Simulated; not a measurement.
The system is MgSe.

```
Mg Se
1.0
     4.49026    0.00000    0.00000
    -2.24513    3.88868    0.00000
     0.00000    0.00000    2.75881
Mg Se
1 1
Direct
  0.00000 0.00000 0.00000
  0.66667 0.33333 0.50000
```

The cell was built by a generator and needn't be a form met in nature.

- Program: an electronic-structure code
- Task: relaxation of cell and atoms
- Functional: revPBE
- Dispersion: D4
- Potentials or basis: built-in PAW
- Cutoff: 420 eV (not typed: the program's choice for these potentials)
- k mesh: 7 × 7 × 10
- Occupations: fermi-dirac, width 0.05 eV
- Spin: no spin polarisation

At the start: volume 24.09 Å³/atom.

Question: How do energy, volume and symmetry change on relaxing?

Answer: It ends after 12 steps and the volume is 20.94 Å³/atom (-13.1 %); space group P-6m2 (No. 187, to 0.05 Å).

The path:
| step | energy change (eV) | largest force (eV/Å) | volume (Å³) |
| --- | --- | --- | --- |
| 1 | 0.0000 | 0.0000 | 48.17 |
| 2 | -0.2137 | 0.0000 | 47.91 |
| 3 | -0.5635 | 0.0000 | 47.45 |
| 4 | -0.9486 | 0.0000 | 46.07 |
| 5 | -1.2882 | 0.0000 | 44.20 |
| 6 | -1.4232 | 0.0000 | 40.60 |
| 7 | -1.4302 | 0.0000 | 41.71 |
| 8 | -1.4303 | 0.0000 | 41.70 |
| 9 | -1.4394 | 0.0000 | 41.70 |
| 10 | -1.4399 | 0.0000 | 41.86 |
| 11 | -1.4400 | 0.0000 | 41.88 |
| 12 | -1.4400 | 0.0000 | 41.88 |

Final structure:
```xyz
2
Lattice="3.7417 0.0000 0.0000 -1.8709 3.2404 0.0000 0.0000 0.0000 3.4543" Properties=species:S:1:pos:R:3 pbc="T T T"
Mg    0.0000    0.0000    0.0000
Se    1.8709    1.0801    1.7272
```

Caveat: the plane-wave basis is chosen anew once the cell has moved, so the energies of steps on either side of that aren't comparable; the PAW data sets come from PBE, with cores solved anew for the run's functional, which leaves a small shift of forces and pressure.

Run time: the revPBE+D4 cell relaxation behind this (2 atoms in its input) took 22 s on 2 threads of AMD EPYC 7R43 (Zen 3), with a peak memory of 0.4 GiB. Command: `dft run input.yaml --threads 2 --pin off --max-ram 5632MiB --backend cpu --events-out ev --progress --plain --runs-dir out`. The host was shared with other jobs. The program was a development build.
